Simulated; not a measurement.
**CdCl2 (R-3m): short molecular-dynamics run**

All numbers are computed with an electronic-structure code through its Python package. Level of theory: DFT LDA, plane waves, PAW.

**1. Starting point**

Symmetry: R-3m, No. 166, trigonal system. The conventional cell has a = 3.850 Å, b = 3.850 Å, c = 17.460 Å, α = 90.00°, β = 90.00°, γ = 120.00°. Cd (site symmetry -3m) is surrounded by 6 Cl at 2.66 Å. Cl (site symmetry 3m) has 3 Cd at 2.66 Å as nearest neighbours.

The script holds or builds the structure itself.

**2. Script**

The input, md_cdcl2.py:

```python
"""Born-Oppenheimer dynamics of CdCl2."""

import dft as az
import matplotlib.pyplot as plt
import numpy as np

cdcl2 = (
    az.Lattice.from_parameters(3.85, 3.85, 17.46, alpha=90, beta=90, gamma=120)
    .space_group(166)
    .atom("Cd", (0.0, 0.0, 0.0))
    .atom("Cl", (1 / 3, 2 / 3, 0.916667))
    .primitive()
)

# a coarse mesh keeps each step cheap
base = (
    cdcl2.supercell(2, 1, 1).calculation()
    .basis(470)
    .kpoints(spacing=1.0)
    .functional("lda")
    .occupations(az.OccupationsMethod.FIXED)
    .md("nvt_langevin", timestep=2.0, steps=25, temperature=300, seed=776)
)
steps = []


def collect(event):
    if event["event"] == "md_step":
        steps.append(event["data"])


done = base.session().plan().execute(on_event=collect)
data = done.report

for s in steps[::2]:
    print("%3d %7.1f fs  total %.4f eV  T %6.1f K" % (s["step"], s["time_fs"], s["lagrangian_ev"] + s["e_kin_ev"], s["temperature_k"]))

temperature = np.array([s["temperature_k"] for s in steps])
print(f"mean temperature of the second half {temperature[len(steps) // 2 :].mean():.1f} K")


time = [s["time_fs"] for s in steps]
fig, ax = plt.subplots(figsize=(5, 3))
ax.plot(time, [s["lagrangian_ev"] - steps[0]["lagrangian_ev"] for s in steps], label="potential")
ax.plot(time, [s["e_kin_ev"] for s in steps], label="kinetic")
ax.set(xlabel="time (fs)", ylabel="energy (eV)")
ax.legend()
fig.tight_layout()
fig.savefig("md.png", dpi=100)

track = np.array([s["positions_ang"] for s in steps])
names = np.array([site.symbol for site in done.lattice.sites])
for name in sorted(set(names)):
    msd = ((track[:, names == name] - track[0, names == name]) ** 2).sum(axis=2).mean(axis=1)
    print(f"mean square displacement of {name} (A^2):", np.round(msd[:: max(len(msd) // 6, 1)], 4))
```

**3. What the engine is handed**

The package turns the script's settings into the engine's input:

```yaml
crystal:
  lattice:
    a: 3.85
    b: 3.85
    c: 17.46
    alpha: 90.0
    beta: 90.0
    gamma: 120.0
  space_group: 166
  atoms:
    - { symbol: Cd, position: [0.0, 0.0, 0.0] }
    - { symbol: Cl, position: [0.3333333333333333, 0.6666666666666666, 0.916667] }
  reduce_to_primitive: true
  supercell: [2, 1, 1]
basis:
  ecutwfc: 470.0
kpoints:
  mp_grid:
    kspacing: 1.0
hamiltonian:
  xc: lda
scf:
  occupations:
    method: fixed
md:
  timestep: 2.0
  n_steps: 25
  ensemble: nvt_langevin
  temperature: 300.0
  seed: 776
```

**4. Launch**

Launch:

```console
$ python md_cdcl2.py
```

What time and memory should one allow on 1 thread of Arm Neoverse V1, shared host?

About 27 s, with a peak of 0.47 GiB.
